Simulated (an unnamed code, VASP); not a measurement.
**TaS2: VASP beside the unnamed code**

```
CELL_PARAMETERS angstrom
3.28578 0.00000 0.00000
-1.64289 2.84557 0.00000
0.00000 0.00000 30.04000
ATOMIC_POSITIONS crystal
S 0.66667 0.33333 0.23305
S 0.66667 0.33333 0.33686
Ta 0.33333 0.66667 0.28495
```

Alike in both runs: functional PBEsol; dispersion D4; k mesh 12 × 12 × 1; occupations gaussian, width 0.08 eV; no spin polarisation.

The unnamed code relaxed the structure, and its values are those at the end. VASP's run is a single point on that final structure, the one shown.

```csv
,VASP,unnamed code
version,VASP 6.6.1,unnamed code
potentials or method,"VASP PAW PBE potentials, release 64 (S, Ta_pv)","scalar-relativistic, plane waves, PAW"
plane-wave cutoff (eV),520,420
valence electrons in the cell,23,25
```

|  | VASP | unnamed code | unnamed code less VASP |
| --- | --- | --- | --- |
| gap on the k mesh at the Fermi level (eV) | none | none | - |
| rms of the force components (eV/Å) | 0.008 | 0.002 | -0.0059 |

A gap of «none» marks a metal or a gap that the smearing closes. The functional is the same, so the differences come from potentials, cutoffs and numerics. The two sets of potentials don't hold the same shells in valence. The unnamed code warned: «pseudo_functional_mismatch».

Caveats: the PAW data sets were made with another functional, which shifts forces and pressure a little (VASP). Spin-orbit coupling is left out, which matters for the levels of Ta.

Run times:

- unnamed code: 16 s of wall time on 2 threads of an AMD EPYC 9R45 (Zen 5), started by `dft run input.yaml --threads 2 --pin off --max-ram 5120MiB --backend cpu --events-out ev --progress --plain --runs-dir out`.

Each time is that of a single run on a shared host, so it is rough. The unnamed code's time covers its whole relaxation, of 5 steps. The unnamed code was a development build. These times show the scale of the cost.
